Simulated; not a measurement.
Structure types of InP were relaxed at one common pressure (all-electron LAPW under PBE, scalar-relativistic, no spin polarisation, zero temperature). They take these volumes:

```json
{"type": "rocksalt", "space group": "Fm-3m", "V (Å³/atom)": "19.76"}
{"type": "CsCl", "space group": "Pm-3m", "V (Å³/atom)": "18.88"}
{"type": "zincblende", "space group": "F-43m", "V (Å³/atom)": "24.24"}
{"type": "wurtzite", "space group": "P6_3mc", "V (Å³/atom)": "24.22"}
{"type": "NiAs", "space group": "P6_3/mmc", "V (Å³/atom)": "20.04"}
```

Q: At about which pressure, and is the densest type also the lowest in enthalpy?

A: 6.4 GPa. The densest is CsCl, and it is 378 meV/atom above zincblende: its gain in pV doesn't pay for its higher energy here.

Cost: 5 timed runs behind this (inputs of 2 to 4 atoms) took 25 to 82 s of wall time each (median 44 s), on one thread of Arm Neoverse V1. The hosts were shared with other jobs. The program was a development build.
